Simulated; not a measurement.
**Which arrangement of a defect in cubic perovskite CsSnBr3 is lowest?**

Calculated with an electronic-structure code (density functional theory, PAW, plane waves); no spin–orbit coupling unless a column names it. Supercell B2Cs6Sn8Br24, charge 0, a = 11.500 Å, b = 11.500 Å, c = 11.500 Å, α = 90.00°, β = 90.00°, γ = 90.00°, the single k point (¼, ¼, ¼) without its symmetry partners. All starts hold the same atoms, so total energies compare directly. Each was relaxed with PBEsol in a fixed cell; other functionals are single points on PBEsol atoms.

Starts (places in fractions of the cell):
- start 1: B started on a Cs site and B started on a Cs site, 9.96 Å apart on the ideal sites at (0.500, 0.500, 0.500; 0.000, 0.000, 0.000)
- start 2: B started on a Cs site and B started on a Cs site, 5.75 Å apart on the ideal sites at (0.500, 0.500, 0.500; 0.000, 0.500, 0.500)
- start 3: B started on a Cs site and B started on a Cs site, 8.13 Å apart on the ideal sites at (0.500, 0.500, 0.500; 0.000, 0.000, 0.500)

Question: Which start is likely to end lowest, and by about how much?

Answer: PBEsol: start 2, by 2.83 eV over the next; HSE06: start 2, by 2.91 eV over the next.

```tsv
start	PBEsol energy above the lowest (eV)	HSE06 energy above the lowest (eV)	moment (μB; PBEsol, HSE06)	nearest atoms at the end (Å)
start 1	2.83	2.91	0 (no spin)	Br 2.28, Br 2.47, Br 2.53, Sn 3.38
start 2	0.00	0.00	0 (no spin)	Br 1.92, Br 1.95, Sn 2.37, Br 3.06
start 3	2.85	3.03	0 (no spin)	Br 2.21, Br 2.33, Br 2.75
```

The functionals agree on the lowest. By HSE06 the Boltzmann weight of the second against the lowest is about 2e-15 at 1000 K, before site counts and vibrations. In start 2 the two lie half a cell apart, so each meets a partner on both sides. In start 1, start 2, start 3 an atom moved over 1.2 Å, so the end is another structure than the start's name says. Two or more spare electrons ran without spin, so states with unpaired spins weren't tried; where they sit decides much of these differences.

Nearest atoms count from the first placed atom, else from the first vacant site. Each end is a point of small forces, not tested as a minimum, and a lower structure may exist that no start reached. The ideal cubic host may itself distort, and open points of one kind can be equal by symmetry.

Run times: 6 timed runs behind this (inputs of 40 atoms) needed 22 to 79 s of wall time each (median 31 s), on one NVIDIA GB300 GPU, with 8 threads of Arm Neoverse V2. Of these: HSE06 single point (3 runs), 22 to 23 s each; PBEsol relaxation (2 runs), 39 to 79 s each. Launch command: `dft run in.yaml --threads 8 --pin off --max-ram 118750MiB --runs-dir r --events-out ev --progress --plain --backend cuda --devices 0,`. Each time covers all that its run computed. The machines were shared with other jobs. The program was a development build.
